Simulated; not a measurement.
## A series in volume ratio on LaS

All results are calculated. Plane-wave density functional theory, PAW datasets, Gaussian smearing 0.05 eV: equation of state, the given cell scaled in volume with shape and atoms relaxed at each volume.

The cell before it is scaled or strained (space group Fm-3m, No. 225):
```
CELL_PARAMETERS angstrom
0.00000 2.94120 2.94120
2.94120 0.00000 2.94120
2.94120 2.94120 0.00000
ATOMIC_POSITIONS crystal
La 0.50000 0.50000 0.50000
S 0.00000 0.00000 0.00000
```

Settings of every row: paw set soft_2; functional PBE; spin treatment none; moment partition spheres; spin axis none; wave cutoff 420 eV; k mesh 10x10x10; symmetry use detected.

Atom hubbard u: 0 on all atoms.

```
row  volume ratio  V (Å³/atom)  pressure (GPa)  energy above given cell (meV per atom)
  1         0.945       24.043           5.158                                   21.37
  2          0.96       24.425               ?                                       ?
  3          0.98       24.934           1.697                                    2.64
  4             1       25.443               0                                       0
  5          1.02       25.952          -1.519                                    2.47
  6          1.04       26.461          -2.878                                     9.5
  7          1.07       27.224          -4.653                                   27.58
  8           1.1       27.987          -6.152                                   53.44
```

Question: what pressure and energy above given cell should row 2 give?

Worked fit of pressure. Take u = (V_r/V)^(2/3) − 1 with V_r = 25.952 Å³ an atom, which is twice the finite (Eulerian) strain; such expansions in the strain, on which the Birch-Murnaghan equation of state is built, carry the rest volume and the bulk modulus. The shown rows have u = 0.05226, 0.02704, 0.01329, 0, -0.01287, -0.0314, -0.04908. Least squares give pressure = −1.5186 + 109.843 × u + 328.21 × u² + 278.9 × u³ GPa; a parabola predicts inner rows, each left out in turn, worse (root mean square 0.01 against 0.00054 GPa). The rows lie off it by 0.000, 0.000, 0.000, 0.000, 0.001, 0.000, 0.000. The pressure vanishes at u = 0.0133, or V = 25.44 Å³ an atom, and there the bulk modulus with shape and atoms relaxed is B = −V dP/dV = (2/3)(1 + u) dP/du = 80.2 GPa. The withheld row has u = 0.04126, so the fit gives −1.5186 + 109.843 × (0.04126) + 328.21 × (0.04126)² + 278.9 × (0.04126)³ = 3.592 GPa.

The calculation gave 3.592 GPa. The fit meets it to the printed digit.

Worked fit of energy above given cell. Take u = (V_r/V)^(2/3) − 1 with V_r = 25.952 Å³ an atom, which is twice the finite (Eulerian) strain; such expansions in the strain, on which the Birch-Murnaghan equation of state is built, carry the rest volume and the bulk modulus. The shown rows have u = 0.05226, 0.02704, 0.01329, 0, -0.01287, -0.0314, -0.04908. Least squares give energy above given cell = 2.468 − 369.67 × u + 13806.2 × u² + 3611 × u³ meV per atom; a parabola predicts inner rows, each left out in turn, worse (root mean square 0.13 against 0.0056 meV per atom). All shown rows lie on it to the printed digit. Its lowest point lies at u = 0.0133, or V = 25.44 Å³ an atom, and the curvature there gives the bulk modulus with shape and atoms relaxed, B = (4/9)(1 + u)² E″(u)/V = 80.2 GPa. The withheld row has u = 0.04126, so the fit gives 2.468 − 369.67 × (0.04126) + 13806.2 × (0.04126)² + 3611 × (0.04126)³ = 10.97 meV per atom.

The calculation gave 10.98 meV per atom. The fit lies 0.01 meV per atom (0.019 % of the column's range) below it, one unit of the last digit.

Time and hardware: 8 of the runs behind this (PBE single point; inputs of 2 atoms) needed 1.9 to 13 s of wall time each (median 2.4 s), on 2 threads of Arm Neoverse N1. Launch command: `dft run input.yaml --threads 2 --pin off --max-ram 3072MiB --backend cpu --events-out ev --progress --plain --runs-dir out`. The hosts were shared, and the program was a development build.
